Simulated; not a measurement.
Level of theory: DFT PBE, scalar-relativistic, plane waves, PAW. Settings: cutoff 420 eV, Γ-centred meshes spaced at most about 0.3 Å⁻¹, and about 0.25 Å⁻¹ or finer for metals (2π included), Gaussian smearing. No spin polarisation.

All energies are static (0 K, no zero-point motion).

Compare these two cells of InGaPb3, each relaxed at this level.

A. Space group R3m (No. 160), trigonal, a = 9.631 Å, c = 6.305 Å. In is surrounded by 1 Ga at 2.71 Å and 6 Pb at 3.12–3.25 Å; Ga has 1 In at 2.71 Å and 3 Pb at 2.84 Å; Pb has 1 Ga at 2.84 Å, 2 In at 3.12–3.25 Å and 4 Pb at 3.53 Å.

B. Space group Pm-3m (No. 221), cubic, a = 5.839 Å. In is surrounded by 6 Pb at 2.92 Å; around Ga lie 12 Pb at 4.13 Å (long contacts); Pb is surrounded by 2 In at 2.92 Å, 4 Ga at 4.13 Å and 8 Pb at 4.13 Å.

Problem. Which would you expect to be lower, and how large is the difference?

Solution. A is lower, by 0.34 eV/atom. A has space group R3m (No. 160), 33.8 Å³/atom and no gap on its mesh; B has the antiperovskite type, space group Pm-3m (No. 221), 39.8 Å³/atom and no gap. Counting all near atoms (those within 1.25 times the shortest distance at each site; a plus sign parts nearer from farther groups), A has In 1+6, Ga 4, Pb 7 and B has In 6, Ga 12+8, Pb 2. The denser one is the lower, and pressure would at first widen the difference. Even the lower one lies +0.23 eV/atom against the reference forms of the elements (uncorrected), so neither is stable at this level. Both come from invented guesses.

These runs have no spin–orbit coupling, which can matter for Pb. Cells relaxed within their symmetry can be saddle points.
